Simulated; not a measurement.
Theory: DFT PBE, scalar-relativistic, plane waves, PAW. All cells share a 420 eV cutoff and Γ-centred k meshes spaced at most about 0.3 Å⁻¹ (about 0.25 or finer for metals, 2π included). No spin polarisation.

All energies are static (0 K, no zero-point motion).

Question: Order these relaxed structures of PPb2 by energy, lowest first, with the energy over the lowest of them.
A.

```xyz
9
Lattice="8.1608 0.0000 0.0000 -4.0804 7.0675 0.0000 0.0000 0.0000 4.2613" Properties=species:S:1:pos:R:3 pbc="T T T"
P     0.0000    4.7116    0.0000
P     4.0804    2.3558    0.0000
P     0.0000    0.0000    2.1306
Pb    2.1249    0.0000    0.0000
Pb    3.0179    5.2272    0.0000
Pb   -1.0625    1.8402    0.0000
Pb    4.7964    0.0000    2.1306
Pb    1.6822    2.9137    2.1306
Pb   -2.3982    4.1538    2.1306
```

B.

```xyz
6
Lattice="0.0000 6.3043 6.3043 6.3043 0.0000 6.3043 6.3043 6.3043 0.0000" Properties=species:S:1:pos:R:3 pbc="T T T"
P     6.3043    6.3043    6.3043
P     9.4564    9.4564    9.4564
Pb    7.8804    7.8804    7.8804
Pb    7.8804    4.7282    4.7282
Pb    4.7282    4.7282    7.8804
Pb    4.7282    7.8804    4.7282
```

C.

```xyz
3
Lattice="0.0000 3.5625 3.5625 3.5625 0.0000 3.5625 3.5625 3.5625 0.0000" Properties=species:S:1:pos:R:3 pbc="T T T"
P     0.0000    0.0000    0.0000
Pb    1.7812    1.7812    1.7812
Pb    5.3437    5.3437    5.3437
```

D.

```xyz
6
Lattice="4.5115 0.0000 0.0000 0.0000 4.5115 0.0000 0.0000 0.0000 8.1629" Properties=species:S:1:pos:R:3 pbc="T T T"
P     0.0000    2.2558    5.8400
P     2.2558    0.0000    2.3229
Pb    0.0000    0.0000    0.0000
Pb    2.2558    2.2558    0.0000
Pb    0.0000    2.2558    2.9761
Pb    2.2558    0.0000    5.1868
```

Answer: A (0 meV/atom), D (18 meV/atom), C (50 meV/atom), B (758 meV/atom). Forms: A Fe2P type, P-62m; D P4/nmm; C fluorite type, Fm-3m; B beta-cristobalite type, Fd-3m. Counting P atoms around Pb (those within 1.25 times the shortest such distance or 1.15 times the sum of covalent radii, 1.27 where that leaves under three; the shortest distance is added where it exceeds 1.18 times the sum of covalent radii; a slash parts the counts of unlike sites): A has Pb 4 from 3.0 Å/5 from 3.3 Å; D has Pb 4 from 3.2 Å/1+4; C has Pb 4 from 3.1 Å; B has Pb 2. All come from invented guesses. Shaken at random and relaxed again, D falls into a cell with space group Pmn2_1 (No. 31), 105 meV/atom lower and the lowest form computed, so it is a saddle point or a shallow minimum. Even the lowest of the cells shown lies +0.18 eV/atom against the elements.

For metals, differences of a few meV/atom aren't resolved. These runs have no spin–orbit coupling, which can matter for Pb. In P-62m, Fm-3m an odd number of electrons in the primitive cell allows no gap without spin; a larger cell or a magnetic state could open one. Cells without such a test can be saddle points. Some candidate types were left out of the draw beforehand, so a known form may be missing.
